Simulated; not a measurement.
**ThRh2Si2 in the ThCr2Si2-type structure**

Method: PBE, scalar-relativistic; no spin polarisation; PAW, 420 eV, Γ-centred 10×10×10 mesh, 0.05 eV Gaussian smearing; PAW files: the program's generated set soft_2.

```
Th Rh Si
1.0
    -2.05815    2.05815    5.08282
     2.05815   -2.05815    5.08282
     2.05815    2.05815   -5.08282
Th Rh Si
1 2 2
Direct
  0.00000 0.00000 0.00000
  0.75000 0.25000 0.50000
  0.25000 0.75000 0.50000
  0.37872 0.37872 0.00000
  0.62128 0.62128 0.00000
```

The start was a prototype's sites filled with these elements; the Crystallography Open Database holds the compound in this structure.

The cell has space group I4/mmm (read at 0.01 Å). In it the stress is 0.01, 0.01, -0.04, 0.00, 0.00, 0.00 GPa and the largest force component 0.001 eV/Å. Each change below starts from this cell, without further relaxation. Stress is in GPa, positive in compression, in the order xx, yy, zz, yz, xz, xy; energies are counted from the cell above and are free energies with the smearing's entropy, which match forces and stress in a metal.

Task: What happens when atom 4 (Si) is moved by 0.05 Å along z?

Result: The energy changes by 14.9 meV per cell, and the force on it along the shift is -0.604 eV/Å (−F/u = 12.08 eV/Å²). Stress: -0.42, -0.42, -0.42, 0.00, 0.00, 0.00.
| atom | Fx (eV/Å) | Fy | Fz |
| --- | --- | --- | --- |
| Th1 | 0.000 | 0.000 | 0.086 |
| Rh2 | 0.000 | 0.000 | 0.125 |
| Rh3 | 0.000 | 0.000 | 0.125 |
| Si4 | 0.000 | 0.000 | -0.604 |
| Si5 | 0.000 | 0.000 | 0.267 |
In a harmonic crystal the energy would rise by −½F·u = ½ × 12.08 × 0.05² eV = 15.1 meV, which matches.

Task: What happens when atom 2 (Rh) is moved by 0.12 Å along z?

Result: The energy changes by 54.0 meV per cell, and the force on it along the shift is -0.901 eV/Å (−F/u = 7.51 eV/Å²). Stress: -0.14, 1.07, 0.34, 0.00, 0.00, 0.00.
```tsv
atom	Fx (eV/Å)	Fy	Fz
Th1	0.000	0.000	0.248
Rh2	0.000	0.000	-0.901
Rh3	0.000	0.000	0.032
Si4	0.000	0.000	0.345
Si5	0.000	0.000	0.276
```
In a harmonic crystal the energy would rise by −½F·u = ½ × 7.51 × 0.12² eV = 54.0 meV, which matches.

Task: What stress follows from an engineering strain of 1 % in yy, atoms carried along?

Result: -1.17, -2.62, -1.28, 0.00, 0.00, 0.00 GPa; the energy changes by 7.1 meV per cell.
```tsv
atom	Fx (eV/Å)	Fy	Fz
Th1	0.000	0.000	0.000
Rh2	0.000	0.000	0.023
Rh3	0.000	0.000	-0.023
Si4	0.000	0.000	-0.052
Si5	0.000	0.000	0.052
```
The change of the stress over the strain gives a clamped-atom stiffness of about 263 GPa for this component, a secant value that lies under the elastic constant in tension and over it in compression, by several per cent for each per cent of strain.
In a harmonic crystal the energy would rise by V(½Cε² − σ₀ε), with σ₀ the stress of the unstrained cell, = 7.0 meV, which matches.

Task: What stress follows from an engineering strain of 2 % in xz, atoms carried along?

Result: 0.13, 0.05, 0.02, 0.00, -2.27, 0.00 GPa; the energy changes by 12.2 meV per cell.
| atom | Fx (eV/Å) | Fy | Fz |
| --- | --- | --- | --- |
| Th1 | 0.000 | 0.000 | 0.000 |
| Rh2 | -0.100 | 0.000 | 0.006 |
| Rh3 | 0.100 | 0.000 | -0.006 |
| Si4 | -0.066 | 0.000 | 0.007 |
| Si5 | 0.066 | 0.000 | -0.007 |
The change of the stress over the strain gives a clamped-atom stiffness of about 114 GPa for this component.
In a harmonic crystal the energy would rise by V(½Cε² − σ₀ε), with σ₀ the stress of the unstrained cell, = 12.2 meV, which matches.

Task: All atoms and the cell are disturbed at random:
```
CELL_PARAMETERS angstrom
-2.03416 2.04303 5.02343
2.01336 -2.06583 5.02424
2.05498 2.08665 -5.03266
ATOMIC_POSITIONS crystal
Th 0.00842 0.98072 0.94368
Rh 0.76537 0.23096 0.52562
Rh 0.27077 0.74450 0.56359
Si 0.35362 0.38945 0.98395
Si 0.60182 0.65437 0.98316
```
Give the energy change, the stress and the forces.

Result: 2523.9 meV per cell; stress 15.65, 28.18, 17.91, -7.52, -0.35, -0.81 GPa.
| atom | Fx (eV/Å) | Fy | Fz |
| --- | --- | --- | --- |
| Th1 | 1.866 | -0.300 | -3.260 |
| Rh2 | 1.756 | -0.695 | 1.984 |
| Rh3 | -1.206 | -6.828 | 5.550 |
| Si4 | -0.313 | 1.187 | 0.503 |
| Si5 | -2.102 | 6.637 | -4.778 |

Task: All atoms and the cell are disturbed at random:
```
CELL_PARAMETERS angstrom
-2.07784 2.08839 5.02399
2.08029 -2.09302 5.02685
2.03223 2.04741 -5.02586
ATOMIC_POSITIONS crystal
Th 0.98865 0.99612 0.96114
Rh 0.73337 0.26122 0.47911
Rh 0.28143 0.74247 0.53119
Si 0.37366 0.37606 0.00386
Si 0.62289 0.62413 0.02469
```
Give the energy change, the stress and the forces.

Result: 554.6 meV per cell; stress 4.42, 4.89, 3.44, -2.93, -0.78, 2.98 GPa.
| atom | Fx (eV/Å) | Fy | Fz |
| --- | --- | --- | --- |
| Th1 | 0.886 | 0.998 | -1.114 |
| Rh2 | 0.020 | 2.282 | -0.782 |
| Rh3 | 0.199 | -1.875 | 0.129 |
| Si4 | -0.357 | -1.011 | 0.540 |
| Si5 | -0.749 | -0.393 | 1.227 |

These numbers lack spin–orbit coupling.

Along z, Si sits in a stiffer potential than Rh, with 12.08 against 7.51 eV/Å². Displacing Si directly compresses the Si–Si contact that links neighbouring Rh–Si layers, and its Si partner shows the largest response of any other atom. The smaller force on each Rh does not imply weak Rh–Si bonding, because those bonds run obliquely to the displacement and only part of their stretching stiffness is projected onto z. Rh moves perpendicular to its own square net, so Rh–Rh contacts are hardly stretched to first order, which fits the very small force on the other Rh.

In the more strongly disturbed cell, the large and nearly opposite forces on Rh3 and Si5 point to short-range repulsion across a severely compressed Rh–Si contact. This pair probably accounts for much of the 2523.9 meV, which therefore says little about the harmonic lattice. The positive restoring forces show stability against the individual displacements tested, but not against collective phonon modes, particularly those away from the zone centre.

Time and hardware: 7 timed runs behind this (PBE single point; inputs of 5 atoms) took 7.9 to 39 s of wall time each (median 13 s), on 4 threads of Arm Neoverse V1. Launch command: `dft run input.yaml --threads 4 --pin off --max-ram 8192MiB --backend cpu --events-out ev --progress --plain --runs-dir out`. The hosts were shared with other jobs. The program was a development build.
